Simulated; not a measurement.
## SrTe in the WC-type structure: what the numbers say

Computed with an electronic-structure code (plane waves, PAW, 500 eV cutoff): r²SCAN, scalar-relativistic, no spin polarisation, 6×6×6 k-mesh, Gaussian smearing of 0.05 eV. The datasets are the program's generated set soft_2.

This is a trial structure: the heavier alkaline earths' oxides and chalcogenides take the rock-salt structure.

The relaxed structure (symmetry read at 0.01 Å). The structure is hexagonal, space group P-6m2 (No. 187). The conventional cell has a = 4.582 Å, b = 4.582 Å, c = 4.213 Å, α = 90.00°, β = 90.00°, γ = 120.00°. Sr (site symmetry -6m2) is surrounded by 6 Te at 3.38 Å. Around Te (site symmetry -6m2) lie 6 Sr at 3.38 Å. (Neighbours are counted to 15 % beyond the shortest distance.)

Results at this level of theory:

* Volume: 38.30 Å³/atom
* Band gap: 2.29 eV
* Smallest direct gap: 2.29 eV
* Bader charges: Sr 1.48; Te -1.48 e
* Formation energy from the elements (0 K, uncorrected): -1.88 eV/atom
* Bulk modulus (Birch–Murnaghan): 33 GPa
* Shear modulus (Hill): 18.4 GPa
* Young's modulus: 47 GPa
* Poisson's ratio: 0.27
* Elastically stable: yes

Question: Should it be a metal or an insulator?

Answer: Formal charges Sr²⁺, Te²⁻ balance and leave closed shells on every ion, so a band insulator is expected, and the gap is 2.29 eV.

Shannon's ionic radii give a check on the bond lengths: Sr²⁺ with 6 neighbours 1.18 Å + Te²⁻ 2.21 Å = 3.39 Å against a computed mean of 3.38 Å. Sums and bonds agree within 3 %, so ion sizes set the bond lengths.

Question: How ionic is it?

Answer: Bader charges against formal ones: Sr +1.48 (+2), Te −1.48 (−2). The cations give up 74 % of the formal charge; Bader charges stay under formal ones because the anions' density reaches into the cations' basins.

Question: How stiff is it, in energy terms?

Answer: B0·V0 = 32.7 GPa × 38.28 Å³ = 7.83 eV/atom sets the scale: near the minimum ΔE ≈ ½ B0 V0 x², with x = V/V0 − 1, and a pressure of 0.3 GPa squeezes the volume by about 1 %. At the ends of the curve: x = −4.0 % predicts 6.1 meV/atom and the run gives 6.6; x = +7.0 % predicts 19.4 meV/atom and the run gives 17.3. Compression costs more and expansion less than the parabola says, since the crystal stiffens as it shrinks; B0′ measures that.

Question: Which Debye temperature follows from the elastic moduli?

Answer: K = 33 GPa and G = 18.4 GPa (Hill). With a density of 4.666 g/cm³ (mean mass 107.6 u, 38.30 Å³/atom), K = 33.3 and G = 18.36 GPa from the unrounded constants, v_l = √((K + 4G/3)/ρ) = 3520 m/s and v_t = √(G/ρ) = 1980 m/s. The mean [(1/v_l³ + 2/v_t³)/3]^(−1/3) is 2210 m/s, and θ_D = (ħ/k_B)(6π²/V)^(1/3) v_m ≈ 190 K, with V the volume an atom.

Semilocal functionals underestimate band gaps, commonly by a third or more. No spin–orbit coupling, a notable omission for heavy elements.

Wall time of the runs with 2 atoms in the input, where recorded: r2SCAN fixed-volume relaxation (5 runs), 11 to 17 s each; r2SCAN single point, 29 s; r2SCAN elastic-constant run, 2 min. They ran on 2 threads of Arm Neoverse V1. Launch command: `dft run input.yaml --threads 2 --pin off --max-ram 2662MiB --backend cpu --events-out ev --progress --plain --runs-dir out`. This isn't a like-for-like benchmark. The hosts were shared, so the times are rough. The program was a development build.
